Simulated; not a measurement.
An input:

```yaml
crystal:
  lattice:
    - [-4.2801659326, 4.2775559594, 2.3118931102]
    - [4.2775559594, -4.2801659326, 2.3118931102]
    - [4.3481800504, 4.3481800504, -2.3166732809]
  atoms:
    - { symbol: Rb, position: [0.9999392007, 6.07993e-05, 0.0] }
    - { symbol: Rb, position: [0.7500607993, 0.2499392007, 0.5] }
hamiltonian:
  xc: pbesol
  pseudopotentials:
    kind: paw
    paw:
      Rb: "pseudopotentials/Rb.paw"
basis:
  ecutwfc: 420
  fft_grid_basis: typed
kpoints:
  mp_grid: { grid: [9, 9, 6], shift: [0, 0, 0] }
magnetization:
  spin_polarized: false
scf:
  occupations: { method: fermi_dirac, width: 0.1 }
  lower_state_search: "off"
output:
  stress: true
```

Output

```
Warning: the record states the generating functional pbe (its physics header spells it `PBE`), which answers neither for hamiltonian.xc's functional nor for the pbesol family's — results may be inconsistent (PPs are generated against a specific XC)
Engine: dft, aarch64-unknown-linux-gnu
Pseudopotentials: kind: paw
Pseudopotential: Rb, paw, valence charge 9, recommended cutoff 420 eV (normal) 
Functional definition: PBEsol
  exchange = pbesol_x
  correlation = pbesol_c
Crystal: 2 atoms, lattice volume = 172.002 Å³
Basis set: ecut = 420 eV, 3367 PW (Γ)
Bands: 13, of which v1, the nominal top of the filled ones, is band 9 counted from 1 (8 counted from 0)
Symmetry: 4 space group operations
Space group: C2/c (ITA 15), of the structure as read, at distance tolerance 5.6e-5 Å
k-points: 140 of 486
Non-local potential: Rb, projectors of the file, l = 0: 3, l = 1: 2, l = 2: 2
PAW form: soft (Blöchl's): semilocal exchange-correlation on the pseudo side does not see the compensation charge
PAW frozen core: Rb, regenerated for the run's functional, and the local potential with it (the file was generated under x = pbe(κ = 0.804, μ = 0.2195149727645171), c = pbe(β = 0.06672455060314922))
PAW one-centre angular grid: Rb, 110 points (default); XC on 64 Gauss nodes
Initial density: superposition of atomic densities (neutral atoms: chi_scale 0, normalization atom), corrected by the library's trained network
Initial wavefunctions: pseudopotential atomic-orbital guess
Functional: x = pbesol(κ = 0.804, μ = 0.12345679012345678), c = pbesol(β = 0.046)
SCF iter   1: F=—  HF=-6433.887779 eV  |F-HF|=—  |Δ(HF+E_count)|=         —  Δρ=7.80e-4  dr2=8.43e-4  ethr=1.77e-3  ⟨swp⟩=7.3  Hψ=12136  notcnv=0
SCF iter   2: F=—  HF=-6433.889073 eV  |F-HF|=—  |Δ(HF+E_count)|=   1.29e-3  Δρ=4.18e-4  dr2=4.70e-4  ethr=4.68e-6  ⟨swp⟩=3.2  Hψ=4930  notcnv=0
SCF iter   3: F=—  HF=-6433.889277 eV  |F-HF|=—  |Δ(HF+E_count)|=   2.04e-4  Δρ=1.39e-4  dr2=8.49e-5  ethr=2.61e-6  ⟨swp⟩=2.6  Hψ=2748  notcnv=0
SCF iter   4: F=—  HF=-6433.889264 eV  |F-HF|=—  |Δ(HF+E_count)|=   1.34e-5  Δρ=4.44e-5  dr2=1.19e-5  ethr=4.71e-7  ⟨swp⟩=1.7  Hψ=1946  notcnv=0
SCF iter   5: F=—  HF=-6433.889266 eV  |F-HF|=—  |Δ(HF+E_count)|=   2.60e-6  Δρ=1.50e-5  dr2=7.57e-7  ethr=6.59e-8  ⟨swp⟩=1.9  Hψ=1979  notcnv=0
SCF iter   6: F=-6433.889267 eV  HF=-6433.889267 eV  |F-HF|=2.72e-8  |Δ(HF+E_count)|=   4.05e-7  Δρ=5.12e-6  dr2=7.45e-8  ethr=5.56e-10  ⟨swp⟩=3.0  Hψ=7867  notcnv=0
SCF 1 converged in 6 iterations: F = -6433.889267 eV  dr2 = 7.45e-8
SCF converged after 6 iterations
Free energy (F): -6433.889267 eV
Harris-Foulkes:  -6433.889267 eV  (|F-HF|=2.72e-8)
Internal energy: -6433.830598 eV  (E = F + TS)
E sigma→0 (E₀):  -6433.859932 eV
Entropy (-TS):   -0.058669 eV (-29.334 meV/atom)
Fermi energy:    2.122268 eV
--- Per-component energies (eV) ---
  E_band       = -235.015684
  E_kinetic    = 381.809729
  E_local      = -1411.502760  (includes V_loc(G=0)·N_el)
  E_nonlocal   = 350.431278
  E_hartree    = 394.581788
  E_xc         = -255.578410
  E_vxc        = -268.644121  (∫ρ·V_xc dr)
  E_paw        = -5138.574226  (= ΣΔE_a)
  E_vpaw       = -76.279160  (= ΣTr[D̂ρ^β])
  E_aug_tail   = -0.000002  (compensation charges beyond the density's cutoff)
  E_ewald      = -755.245336
  E_core_change = 0.247341  (= ΣΔE_core)
  E_smearing   = -0.058669  (= −TS)
  E_closure    = -0.000000  (closes the sum)
  Σ components = -6433.889267   (vs F -6433.889267, Δ=0.00e0)
--- Stress (GPa, compression-positive) ---
        0.113436       0.021706      -0.007406
        0.021706       0.113436      -0.007406
       -0.007406      -0.007406       0.166729
  P = ⅓ Tr σ = 0.1312 GPa (1.312 kbar)
```

Run time: the PBEsol equation of state behind this (2 atoms in its input) took 7.8 s of wall time on 2 threads of Arm Neoverse V1. The host was shared, so the time is rough. The program was a development build.
